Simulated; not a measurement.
Level of theory: DFT PBE, scalar-relativistic, plane waves, PAW. All cells share a 420 eV cutoff and Γ-centred k meshes spaced at most about 0.3 Å⁻¹ (2π included). No spin polarisation.

Each guess is relaxed in cell and atoms at zero pressure, on a coarse mesh first where it starts far from rest and then on a converged one. The steps can't lower the symmetry of the start, but it can rise. Energies are static (0 K, no zero-point motion).

Two unrelaxed guesses for Sn₂PbO₃:

A.

```
Sn Pb O
1.0
     3.91312    0.00000    0.00000
     0.00000   11.73935    0.00000
     0.00000    0.00000    4.97734
Sn Pb O
4 2 6
Direct
  0.00000 0.83333 0.23850
  0.00000 0.16667 0.23850
  0.50000 0.33333 0.76150
  0.50000 0.66667 0.76150
  0.00000 0.50000 0.23850
  0.50000 0.00000 0.76150
  0.00000 0.33333 0.00000
  0.00000 0.66667 0.00000
  0.00000 0.00000 0.00000
  0.50000 0.50000 0.00000
  0.50000 0.83333 0.00000
  0.50000 0.16667 0.00000
```

B.

```
Sn Pb O
1.0
     3.91312    0.00000    0.00000
     0.00000    3.91312    0.00000
     0.00000    0.00000   14.93201
Sn Pb O
4 2 6
Direct
  0.00000 0.50000 0.07950
  0.00000 0.50000 0.41283
  0.50000 0.00000 0.92050
  0.50000 0.00000 0.58717
  0.00000 0.50000 0.74617
  0.50000 0.00000 0.25383
  0.00000 0.00000 0.66667
  0.00000 0.00000 0.00000
  0.00000 0.00000 0.33333
  0.50000 0.50000 0.66667
  0.50000 0.50000 0.00000
  0.50000 0.50000 0.33333
```

Question: Where do they end, and which end is lower?

Answer: A ends lower, by 26 meV/atom. A: Pmmn at 19.1 Å³/atom → Pmmn at 20.1 Å³/atom; B: P4/nmm at 19.1 Å³/atom → P4/nmm at 20.4 Å³/atom. Counting O atoms around Pb and Sn (those within 1.25 times the shortest such distance or 1.15 times the sum of covalent radii, 1.27 where that leaves under three), the end of A and the end of B both have Sn 4, Pb 4. End of A. Conventional cell: a = 3.964 Å, b = 11.620 Å, c = 5.224 Å. Sn has 4 O at 2.20–2.26 Å; around Pb lie 4 O at 2.36–2.42 Å; O on a site of symmetry m is surrounded by 3 Sn at 2.20–2.26 Å, 1 Pb at 2.42 Å and 4 O at 2.69–2.81 Å; 1 more site not described. End of B. Conventional cell: a = 3.924 Å, c = 15.903 Å. Sn on its first site is surrounded by 4 O at 2.27 Å; Pb has 4 O at 2.32 Å; O on a site of symmetry 2mm has 2 Sn at 2.27 Å, 2 Pb at 2.32 Å and 4 O at 2.77 Å; 2 more sites not described.

Cells without such a test can be saddle points. Shaken at random and relaxed again, the end of B came back. No dispersion correction is applied, so the spacing and binding between layers, chains or molecules are poorly described (Pmmn, P4/nmm), and this can change margins and order among such cells. Spin–orbit coupling, which can matter for Pb, is left out.
